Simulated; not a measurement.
# CrN (Pm-3m): settings compared

The runs below take CrN through single point, with r2SCAN+U, PBEsol+U.

Program: an electronic-structure code. These are calculated values, not measurements. Logs are shortened: lines on timing, memory, paths and dates and some standing lists are left out, and cuts for length are marked.

### Step 1. Starting point

The structure is cubic, space group Pm-3m (No. 221). Conventional cell: a = 2.606 Å, b = 2.606 Å, c = 2.606 Å, α = 90.00°, β = 90.00°, γ = 90.00°. Cr (site symmetry m-3m) is surrounded by 8 N at 2.26 Å. Around N (site symmetry m-3m) lie 8 Cr at 2.26 Å.

The cell comes from a database or a generator and needn't be the stable form of this composition.

### Step 2. Single point, r2SCAN+U, collinear spin, ferromagnetic start

input.yaml reads:

```yaml
crystal:
  lattice:
    - [2.60647773, 0.0, 0.0]
    - [0.0, 2.60647773, 0.0]
    - [0.0, 0.0, 2.60647773]
  atoms:
    - { symbol: Cr, position: [0.0, 0.0, 0.0], spin: 4.0 }
    - { symbol: "N", position: [0.5, 0.5, 0.5] }
hamiltonian:
  xc: r2scan
  pseudopotentials: { kind: paw }
  hubbard: { sites: [{ species: Cr, l: d, u_eff: 3.0 }] }
magnetization:
  spin_polarized: true
  initial_magnetization: 4.0
  spin_locking: { lock_magnetization: hard }
kpoints:
  mp_grid: { grid: [7, 7, 7] }
scf:
  occupations: { method: gaussian, width: 0.05 }
output:
  forces: true
  stress: true
  eigenvalues: true
```

Potentials or basis: built-in PAW.

On the command line:

```console
> dft run input.yaml --threads 2 --pin off --max-ram 5632MiB --backend cpu --events-out ev --progress --plain --runs-dir out
```

The log of the run:

```text
Warning: This run holds its total moment fixed (magnetization.spin_locking.lock_magnetization: hard) and mixes its density by anderson or broyden (scf.mixing.algorithm, typed or taken by auto). Slabs with a fixed moment have converged under broyden above another state at the same moment, at the default mixing steps and at smaller ones, and under scf.lower_state_search: standard, light or off a state that such a mixer converges on is not tested for a lower one by that SCF's own steps. That does not show the result to be wrong. Run the deck again under scf.mixing.algorithm: msr1 (scf.max_iter of 400 or more; without the keys that msr1 refuses, which its refusal names) and compare the two as scf.mixing.restart in the input reference says. Such a run need not converge: where no other run does, the state stands unchecked
Warning: output.stress: scf.convergence.dr2_threshold = 1e-7 eV (the SCF's general default) is looser than the 2e-10 eV advised for a printed stress (1e-10 eV for each atom of the cell: 2). What an SCF threshold leaves in a stress goes as its square root, and in the free energy as the threshold itself, and one threshold admits the most on a small cell: of the crystals measured, under no hybrid functional and no lock of the moments, on runs that ended without the residual-converged pass, on stresses that held no estimate of that error, the worst erred by over 100 MPa in a component at 1e-7 eV an atom and by under 5 at 1e-10. Set scf.convergence.dr2_threshold to 2e-10 eV or tighter. The threshold is an SCF's pass mark: one that does not reach it within its budget of iterations ends unconverged, or closes short of it on a stop that the run arms, and scf.convergence.dr2_threshold's page says what that costs each kind of run
Warning: RAYON_NUM_THREADS=2 ignored (pool sized by the plan → 2); use --threads N
Cr: projections on atomic orbitals take those of the free atom [Ne] 3s2 3p6 3d5 4s1, of charge +0.00 (hamiltonian.pseudopotentials.projection_atoms); the dataset's partial waves leave at most 7.0e-7 of an orbital's norm unspanned inside its sphere
N: projections on atomic orbitals take those of the free atom [He] 2s2 2p3, of charge +0.00 (hamiltonian.pseudopotentials.projection_atoms); the dataset's partial waves leave at most 9.3e-9 of an orbital's norm unspanned inside its sphere
Engine: dft, aarch64-unknown-linux-gnu
Pseudopotentials: kind: paw
Pseudopotential: Cr, paw, valence charge 14, recommended cutoff 500 eV (meta_gga), Cr.paw
Pseudopotential: N, paw, valence charge 5, recommended cutoff 500 eV (meta_gga), N.paw
Functional definition: r2SCAN
  parameter k0 = 0.174
  parameter k1 = 0.065
  parameter a1 = 4.9479
  exchange = r2scan_x(k0 = k0, k1 = k1, a1 = a1)
  correlation = r2scan_c
Crystal: 2 atoms, lattice volume = 17.708 Å³
Basis set: ecut = 500 eV, 461 PW (Γ), exchange–correlation on 80×80×80 points (64 copies of the dense FFT grid, shifted against one another)
Bands: 16, of which v1, the nominal top of the filled ones, is band 10 counted from 1 (9 counted from 0)
Symmetry: 48 space group operations
Space group: Pm-3m (ITA 221), of the structure as read, at distance tolerance 2.6e-5 Å
Magnetic group: BNS 221.92 (UNI 1594), of the structure as read, at distance tolerance 2.6e-5 Å
k-points: 20 of 343
Non-local potential: Cr, projectors of the file, l = 0: 3, l = 1: 2, l = 2: 3, l = 3: 1
Non-local potential: N, projectors of the file, l = 0: 2, l = 1: 2, l = 2: 1
PAW form: soft (Blöchl's): semilocal exchange-correlation on the pseudo side does not see the compensation charge
PAW frozen core: Cr, regenerated for the run's functional (the file was generated under x = pbe(κ = 0.804, μ = 0.2195149727645171), c = pbe(β = 0.06672455060314922))
PAW frozen core: N, regenerated for the run's functional (the file was generated under x = pbe(κ = 0.804, μ = 0.2195149727645171), c = pbe(β = 0.06672455060314922))
PAW one-centre angular grid: Cr, 590 points (default); XC on 160 Gauss nodes
PAW one-centre angular grid: N, 302 points (default); XC on 160 Gauss nodes
Initial density: superposition of atomic densities (chi_scale 0.1, normalization cell, long waves kept (reshape's long-wave potential 0.00 eV rms))
Starting moments: Σ|m| = 4 μB on 1 of 2 sites
Initial wavefunctions: pseudopotential atomic-orbital guess
Functional: x = r2scan, c = r2scan; τ floored in thin density (d = 2e-4 eV/Å³)
iter 1 solved again at ethr=2.44e-3 eV; its pass at ethr=3.10e-3 eV (dr2=4.64e-1 eV) is discarded
SCF iter   1: F=—  HF=-3763.174848 eV  |F-HF|=—  |Δ(HF+E_count)|=         —  Δρ=5.43e-2 (↑5.43e-2 ↓4.92e-2)  dr2=4.64e-1  dr2_τ=4.49e-2  dr2_m=3.51e-1  M=4.000 μB ∫|m|=4.000 μB  β_m=1.20  ethr=2.44e-3  ⟨swp⟩=1.0  Hψ=3617  notcnv=0
preconditioner: auto → none  [metal: Δε(μ)=0.004 eV  Ē_g=13.944 eV  σ=0.050 eV  W_gap=0.04  n_scr=6 (ndim 8)  ℏωp=29.3 eV  f_vac=0.000  D(μ)=3.67/eV (n_scr^D=80)  sad-step TF]
SCF iter   2: F=—  HF=-3764.184746 eV  |F-HF|=—  |Δ(HF+E_count)|=    1.01e0  Δρ=1.95e-2 (↑1.72e-2 ↓1.95e-2)  dr2=1.79e-1  dr2_τ=2.81e-3  dr2_m=1.25e-2  M=4.000 μB ∫|m|=4.008 μB  β_m=1.20  ethr=2.44e-3  ⟨swp⟩=2.0  Hψ=1208  notcnv=0  κ⁻¹=1.0e0(r=1)
SCF iter   3: F=—  HF=-3764.115347 eV  |F-HF|=—  |Δ(HF+E_count)|=   6.94e-2  Δρ=1.56e-2 (↑1.56e-2 ↓1.14e-2)  dr2=4.35e-2  dr2_τ=3.41e-3  dr2_m=3.01e-3  M=4.000 μB ∫|m|=4.022 μB  β_m=1.20  ethr=9.40e-4  ⟨swp⟩=2.0  Hψ=1058  notcnv=0  defer=9  κ⁻¹=3.0e-1(r=2)
SCF iter   4: F=—  HF=-3764.114959 eV  |F-HF|=—  |Δ(HF+E_count)|=   3.88e-4  Δρ=8.75e-3 (↑8.75e-3 ↓8.08e-3)  dr2=2.26e-2  dr2_τ=8.40e-4  dr2_m=1.68e-3  M=4.000 μB ∫|m|=4.013 μB  β_m=1.20  ethr=2.29e-4  ⟨swp⟩=2.3  Hψ=1042  notcnv=0  defer=9  κ⁻¹=2.0e-2(r=3)
SCF iter   5: F=—  HF=-3764.148146 eV  |F-HF|=—  |Δ(HF+E_count)|=   3.32e-2  Δρ=3.26e-3 (↑3.26e-3 ↓2.60e-3)  dr2=3.24e-3  dr2_τ=1.54e-4  dr2_m=2.91e-4  M=4.000 μB ∫|m|=4.011 μB  β_m=1.20  ethr=1.19e-4  ⟨swp⟩=2.0  Hψ=1262  notcnv=0  defer=9  κ⁻¹=5.1e-3(r=4)
SCF iter   6: F=—  HF=-3764.149639 eV  |F-HF|=—  |Δ(HF+E_count)|=   1.49e-3  Δρ=8.31e-4 (↑6.55e-4 ↓8.31e-4)  dr2=1.59e-4  dr2_τ=7.69e-6  dr2_m=5.31e-6  M=4.000 μB ∫|m|=4.011 μB  β_m=1.20  ethr=1.71e-5  ⟨swp⟩=1.8  Hψ=1115  notcnv=0  defer=9  κ⁻¹=6.9e-4(r=5)
SCF iter   7: F=—  HF=-3764.149979 eV  |F-HF|=—  |Δ(HF+E_count)|=   3.40e-4  Δρ=2.84e-4 (↑2.84e-4 ↓2.65e-4)  dr2=1.21e-5  dr2_τ=8.72e-7  dr2_m=2.01e-7  M=4.000 μB ∫|m|=4.010 μB  β_m=1.20  ethr=8.38e-7  ⟨swp⟩=2.4  Hψ=933  notcnv=0  defer=9  κ⁻¹=6.8e-5(r=6)
SCF iter   8: F=—  HF=-3764.150139 eV  |F-HF|=—  |Δ(HF+E_count)|=   1.59e-4  Δρ=1.64e-4 (↑1.64e-4 ↓1.51e-4)  dr2=3.48e-6  dr2_τ=2.14e-7  dr2_m=2.70e-7  M=4.000 μB ∫|m|=4.010 μB  β_m=1.20  ethr=6.39e-8  ⟨swp⟩=2.0  Hψ=988  notcnv=0  defer=9  κ⁻¹=3.5e-6(r=7)
SCF iter   9: F=—  HF=-3764.150209 eV  |F-HF|=—  |Δ(HF+E_count)|=   6.99e-5  Δρ=5.04e-5 (↑5.04e-5 ↓3.66e-5)  dr2=1.71e-7  dr2_τ=2.91e-8  dr2_m=1.39e-7  M=4.000 μB ∫|m|=4.010 μB  β_m=1.20  ethr=1.83e-8  ⟨swp⟩=2.0  Hψ=1007  notcnv=0  defer=9  κ⁻¹=9.7e-7(r=8)
SCF iter  10: F=—  HF=-3764.150214 eV  |F-HF|=—  |Δ(HF+E_count)|=   5.56e-6  Δρ=1.54e-5 (↑1.46e-5 ↓1.54e-5)  dr2=2.65e-8  dr2_τ=4.91e-9  dr2_m=7.59e-9  M=4.000 μB ∫|m|=4.010 μB  β_m=1.20  ethr=5.26e-10  ⟨swp⟩=5.6  Hψ=2625  notcnv=0  κ⁻¹=3.1e-7(r=8)
SCF iter  11: F=-3764.150215 eV  HF=-3764.150214 eV  |F-HF|=1.41e-7  |Δ(HF+E_count)|=   2.83e-7  Δρ=8.51e-6 (↑8.48e-6 ↓8.51e-6)  dr2=1.02e-8  dr2_τ=1.51e-9  dr2_m=1.12e-10  M=4.000 μB ∫|m|=4.010 μB  ethr=1.40e-10  ⟨swp⟩=3.1  Hψ=1571  notcnv=0
SCF 1 converged in 11 iterations: F = -3764.150215 eV  dr2 = 1.02e-8
Symmetry: 12 space group operations
k-points: 44 of 343
Initial density: read from a saved state, or passed on in memory by an earlier SCF of this step, an earlier step, the calling program or the single point that the run made first
Starting moments: Σ|m| = 4 μB on 1 of 2 sites; this step starts from the density that it was given
SCF iter   1: F=—  HF=-3763.619858 eV  |F-HF|=—  |Δ(HF+E_count)|=         —  Δρ=5.31e-2 (↑5.31e-2 ↓8.48e-6)  dr2=3.06e-1  dr2_τ=1.12e-2  dr2_m=1.14e-1  M=4.000 μB ∫|m|=4.003 μB  ethr=5.26e-6  ⟨swp⟩=1.0  Hψ=8857  notcnv=0
preconditioner: auto → none  [insulator: Δε(μ)=0.066 eV  Ē_g=14.015 eV  σ=0.050 eV  W_gap=0.58  n_scr=6 (ndim 8)  ℏωp=29.3 eV  f_vac=0.000  D(μ)=0.74/eV (n_scr^D=6)  ε∞_Penn≈5.4]
SCF iter   2: F=—  HF=-3764.138229 eV  |F-HF|=—  |Δ(HF+E_count)|=         —  Δρ=5.73e-3 (↑5.73e-3 ↓1.13e-3)  dr2=2.57e-3  dr2_τ=1.45e-4  dr2_m=1.43e-3  M=4.000 μB ∫|m|=4.009 μB  ethr=5.26e-6  ⟨swp⟩=1.0  Hψ=7148  notcnv=0
SCF iter   3: F=—  HF=-3764.150174 eV  |F-HF|=—  |Δ(HF+E_count)|=   1.19e-2  Δρ=1.89e-4 (↑1.89e-4 ↓1.03e-4)  dr2=5.86e-6  dr2_τ=2.22e-7  dr2_m=1.36e-6  M=4.000 μB ∫|m|=4.010 μB  ethr=5.26e-6  ⟨swp⟩=1.0  Hψ=3483  notcnv=0
SCF iter   4: F=-3764.150214 eV  HF=-3764.150214 eV  |F-HF|=1.91e-9  |Δ(HF+E_count)|=   4.05e-5  Δρ=5.89e-6 (↑5.89e-6 ↓9.02e-7)  dr2=2.51e-9  dr2_τ=3.21e-10  dr2_m=1.45e-9  M=4.000 μB ∫|m|=4.010 μB  ethr=5.26e-10  ⟨swp⟩=1.7  Hψ=3672  notcnv=0
SCF iter   5: F=-3764.150214 eV  HF=-3764.150214 eV  |F-HF|=1.94e-9  |Δ(HF+E_count)|=  9.96e-11  Δρ=5.90e-6 (↑5.90e-6 ↓8.91e-7)  dr2=2.49e-9  dr2_τ=3.26e-10  dr2_m=1.46e-9  M=4.000 μB ∫|m|=4.010 μB  ethr=1.32e-11  ⟨swp⟩=1.0  Hψ=4516  notcnv=0
SCF 2 converged in 5 iterations: F = -3764.150214 eV  dr2 = 2.49e-9
an SCF from another whole filling of 1 corrected shell (2 electrons), with 36 of the crystal's symmetry operations given up (44 k-points in place of 20), reached no lower state that the run goes on to. This is no proof of a minimum. Whole fillings of corrected shells: 1 of 1 tried, 0 with no close
Initial wavefunctions: those read from a saved state, or passed on in memory by an earlier step or the calling program
iter 1 solved again at ethr=5.38e-11 eV; its pass at ethr=5.26e-6 eV (dr2=1.02e-8 eV) is discarded
SCF iter   1: F=—  HF=-3764.150214 eV  |F-HF|=—  |Δ(HF+E_count)|=         —  Δρ=8.51e-6 (↑8.48e-6 ↓8.51e-6)  dr2=1.02e-8  dr2_τ=1.51e-9  dr2_m=1.12e-10  M=4.000 μB ∫|m|=4.010 μB  ethr=5.38e-11  ⟨swp⟩=1.0  Hψ=8289  notcnv=0
preconditioner: auto → none  [metal: Δε(μ)=0.078 eV  Ē_g=13.827 eV  σ=0.050 eV  W_gap=0.49  n_scr=6 (ndim 8)  ℏωp=29.3 eV  f_vac=0.000  D(μ)=1.74/eV (n_scr^D=26)]
SCF iter   2: F=—  HF=-3764.150208 eV  |F-HF|=—  |Δ(HF+E_count)|=   6.36e-6  Δρ=9.91e-5 (↑9.91e-5 ↓8.25e-5)  dr2=2.26e-6  dr2_τ=1.24e-7  dr2_m=2.01e-7  M=4.000 μB ∫|m|=4.010 μB  ethr=5.26e-6  ⟨swp⟩=1.0  Hψ=5895  notcnv=0
SCF iter   3: F=—  HF=-3764.150213 eV  |F-HF|=—  |Δ(HF+E_count)|=   4.70e-6  Δρ=2.68e-5 (↑2.68e-5 ↓5.45e-6)  dr2=8.21e-8  dr2_τ=3.35e-9  dr2_m=2.83e-8  M=4.000 μB ∫|m|=4.010 μB  ethr=5.26e-10  ⟨swp⟩=1.2  Hψ=3969  notcnv=0
SCF iter   4: F=-3764.150215 eV  HF=-3764.150215 eV  |F-HF|=2.12e-9  |Δ(HF+E_count)|=   2.21e-6  Δρ=3.69e-6 (↑3.69e-6 ↓1.92e-6)  dr2=2.82e-9  dr2_τ=4.83e-11  dr2_m=5.80e-10  M=4.000 μB ∫|m|=4.010 μB  ethr=5.26e-10  ⟨swp⟩=1.0  Hψ=3168  notcnv=0
an SCF along what the orbitals of the run's state read of its open shells (or to have them read: on a GPU, or by another smearing), with 36 of the crystal's symmetry operations given up (44 k-points in place of 20), reached no lower state that the run goes on to. This is no proof of a minimum
Symmetry: 16 space group operations
k-points: 40 of 343
iter 1 solved again at ethr=5.38e-11 eV; its pass at ethr=5.26e-6 eV (dr2=1.02e-8 eV) is discarded
SCF iter   1: F=—  HF=-3764.150214 eV  |F-HF|=—  |Δ(HF+E_count)|=         —  Δρ=8.51e-6 (↑8.48e-6 ↓8.51e-6)  dr2=1.02e-8  dr2_τ=1.51e-9  dr2_m=1.12e-10  M=4.000 μB ∫|m|=4.010 μB  ethr=5.38e-11  ⟨swp⟩=1.0  Hψ=7528  notcnv=0
SCF iter   2: F=—  HF=-3764.150196 eV  |F-HF|=—  |Δ(HF+E_count)|=   1.88e-5  Δρ=1.74e-4 (↑1.74e-4 ↓4.05e-5)  dr2=4.74e-6  dr2_τ=1.44e-7  dr2_m=8.37e-7  M=4.000 μB ∫|m|=4.010 μB  ethr=5.26e-6  ⟨swp⟩=1.0  Hψ=5369  notcnv=0
SCF iter   3: F=-3764.150215 eV  HF=-3764.150215 eV  |F-HF|=2.08e-8  |Δ(HF+E_count)|=   1.90e-5  Δρ=9.52e-6 (↑9.52e-6 ↓3.08e-6)  dr2=2.53e-8  dr2_τ=5.43e-10  dr2_m=2.52e-9  M=4.000 μB ∫|m|=4.010 μB  ethr=5.26e-10  ⟨swp⟩=1.3  Hψ=2903  notcnv=0
an SCF along what the orbitals of the run's state read of its open shells (or to have them read: on a GPU, or by another smearing), with 32 of the crystal's symmetry operations given up (40 k-points in place of 20), reached no lower state that the run goes on to. This is no proof of a minimum
this state was not tested for a lower state beside it, because the mixer in use, unlike msr1, does not test its closes by its own steps (another_mixer; see scf.mixing.algorithm and scf.lower_state_search)
SCF converged after 11 iterations
Magnetization: 4.0000 μB (11.5000 up, 7.5000 down)
Absolute magnetization: 4.0101 μB (∫|ρ↑−ρ↓|, with the PAW one-centre terms)
Spin contamination: 0.1149 ħ² per cell (⟨S²⟩ above its minimum at these occupations)
Per-site moments (μB) at R_I (Å): [(3.3859848584863657, 0.9311263205385888), (0.06989083986860548, 0.9311263205385888)]
Free energy (F): -3764.150215 eV
Harris-Foulkes:  -3764.150214 eV  (|F-HF|=1.41e-7)
Internal energy: -3764.148043 eV  (E = F + TS)
E sigma→0 (E₀):  -3764.149129 eV
Entropy (-TS):   -0.002172 eV (-1.086 meV/atom)
Fermi energy:    16.318751 (↑ 17.433210, ↓ 15.204292) eV
--- Per-component energies (eV) ---
  E_band       = -148.721091
  E_kinetic    = 475.639386
  E_local      = -1385.154965  (includes V_loc(G=0)·N_el)
  E_nonlocal   = 134.556404
  E_hartree    = 586.266454
  E_xc         = -196.493710
  E_vxc        = -283.546547  (∫ρ·V_xc dr)
  E_hubbard    = 1.434679  (on-site DFT+U / exact-exchange correction)
  E_vhub       = -4.178301  (the Hubbard potential's part of the band-sum identity)
  E_paw        = -1337.902535  (= ΣΔE_a)
  E_vpaw       = -276.059527  (= ΣTr[D̂ρ^β])
  E_aug_tail   = 0.000209  (compensation charges beyond the density's cutoff)
  E_vtau       = 17.488419  (kinetic-family band-sum trace: ∫τ·v_τ [+ j·A + Jᵃ·Aᵃ] dr)
  E_ewald      = -2042.192072
  E_core_change = -0.301892  (= ΣΔE_core)
  E_smearing   = -0.002172  (= −TS)
  E_closure    = -0.000000  (closes the sum)
  Σ components = -3764.150215   (vs F -3764.150215, Δ=0.00e0)
--- Forces (eV/Å), atoms counted from 1 ---
  atom   1  Cr    -0.00000000     0.00000000     0.00000000
  atom   2  N      0.00000000    -0.00000000    -0.00000000
  max |Σ_I F_I| component: 4.21e-30 eV/Å
--- Stress (GPa, compression-positive) ---
       34.796522       0.000000       0.000000
        0.000000      34.796522       0.000000
        0.000000       0.000000      34.796522
  P = ⅓ Tr σ = 34.7965 GPa (347.965 kbar)
--- Band table (eV; the first three rows and the last of 40) ---
  k-point 0 ↑: bands = ["-58.6863", "-28.6951", "-28.6951", "-28.6951", "-1.4152", "11.4474", "11.4474", "15.5794", "15.5794", "15.5794", "16.4200", "16.4200", "16.4200", "22.4754", "33.4280", "33.4280"]
  k-point 1 ↑: bands = ["-58.6779", "-28.7790", "-28.6879", "-28.6879", "-1.0876", "11.1596", "11.5578", "14.5949", "14.5949", "15.0283", "16.4512", "17.4910", "17.4910", "23.4398", "33.1474", "33.3836"]
  k-point 2 ↑: bands = ["-58.6665", "-28.9616", "-28.6716", "-28.6716", "-0.2314", "9.5836", "11.8167", "13.5719", "13.5719", "15.4310", "16.5219", "18.7528", "18.7528", "24.9879", "32.1018", "32.4446"]
  k-point 19 ↓: bands = ["-53.6243", "-24.0687", "-24.0632", "-24.0632", "3.3296", "11.0750", "11.0750", "11.4347", "23.1644", "23.6810", "23.6810", "24.4260", "24.4260", "27.7792", "28.2724", "28.2724"]
Occupation matrices written to <dir>
```

It took 22 s on 2 threads of Arm Neoverse V1, shared host; peak memory 0.38 GiB.

What came out:

```
Free energy     : -3764.1502 eV
Pressure        : 34.8 GPa
Net moment      : 4.00 μB per cell
Absolute moment : 4.01 μB per cell
Site moments    : Cr +3.39; N +0.07 μB
```

Eigenvalues of the final occupation matrices:
```
  site  spin  trace               eigenvalues
site 1     1   4.27  0.77 0.77 0.77 0.98 0.98
site 1     2   0.43  0.05 0.05 0.11 0.11 0.11
```

Caveat: the magnetic or orbital state may not be the lowest; the pressure on the cell as given is tens of GPa; the total moment is fixed, so each spin has its own Fermi level; a cell with one magnetic atom can't hold antiferromagnetic order, which such compounds often take; the PAW data sets come from PBE, with cores solved anew for the run's functional, which leaves a small shift of forces and pressure; the thresholds are loose for stress. The state reached can hang on the start; a lower one may exist.

(Continued in part 2 of 2.)
